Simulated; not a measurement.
Level of theory: DFT PBE, scalar-relativistic, plane waves, PAW. All cells share a 420 eV cutoff and Γ-centred k meshes spaced at most about 0.3 Å⁻¹ (about 0.25 or finer for metals, 2π included). No spin polarisation.

Temperature and zero-point effects are left out.

Two relaxed structures of Ti₅W:

A.

```
CELL_PARAMETERS angstrom
1.56258 -2.32676 0.00000
1.56258 2.32676 0.00000
0.00000 0.00000 13.98880
ATOMIC_POSITIONS crystal
Ti 0.00000 0.00000 0.83095
Ti 0.50000 0.50000 0.65777
Ti 0.50000 0.50000 0.34223
Ti 0.00000 0.00000 0.16906
Ti 0.50000 0.50000 0.00000
W 0.00000 0.00000 0.50000
```

B.

```
CELL_PARAMETERS angstrom
2.74200 0.00000 0.00000
0.00000 2.74200 0.00000
0.00000 0.00000 13.52862
ATOMIC_POSITIONS crystal
Ti 0.00000 0.00000 0.66468
Ti 0.50000 0.50000 0.83199
Ti 0.50000 0.50000 0.16801
Ti 0.00000 0.00000 0.33532
Ti 0.50000 0.50000 0.50000
W 0.00000 0.00000 0.00000
```

Question: Which form is favoured at zero pressure, and by what margin per atom?

Answer: A is lower, by 49 meV/atom. A has Ti and W ordered on bcc sites, space group Cmmm (No. 65), 17.0 Å³/atom and no gap on its mesh; B has Ti and W ordered on fcc sites, space group P4/mmm (No. 123), 17.0 Å³/atom and no gap. Counting all near atoms (those within 1.25 times the shortest distance at each site; a plus sign parts nearer from farther groups; a slash parts the counts of unlike sites), A has Ti 14/8+6, W 8+6 and B has Ti 12, W 12. Even the lower one lies +0.07 eV/atom against the reference forms of the elements (uncorrected), so neither is stable at this level. In A, Ti on a site of symmetry mm2 is surrounded by 8 Ti at 2.80–2.88 Å, 2 Ti at 3.13 Å and 4 Ti at 3.32–3.36 Å; Ti on a second site of symmetry mm2 is surrounded by 2 W at 2.70 Å, 6 Ti at 2.80–2.88 Å, 2 Ti at 3.13 Å, 2 W at 3.21 Å and 2 Ti at 3.36 Å; around W lie 4 Ti at 2.70 Å, 4 W at 2.80 Å, 2 W at 3.13 Å and 4 Ti at 3.21 Å; 1 more site not described. In B, around Ti on a site of symmetry 4mm lie 4 Ti at 2.74 Å and 8 Ti at 2.95–2.98 Å; Ti on a second site of symmetry 4mm has 4 Ti at 2.74 Å, 4 Ti at 2.98 Å and 4 W at 2.99 Å; W is surrounded by 4 W at 2.74 Å and 8 Ti at 2.99 Å; 1 more site not described. Both come from invented guesses.

These runs have no spin–orbit coupling, which can matter for W. Cells relaxed within their symmetry can be saddle points.
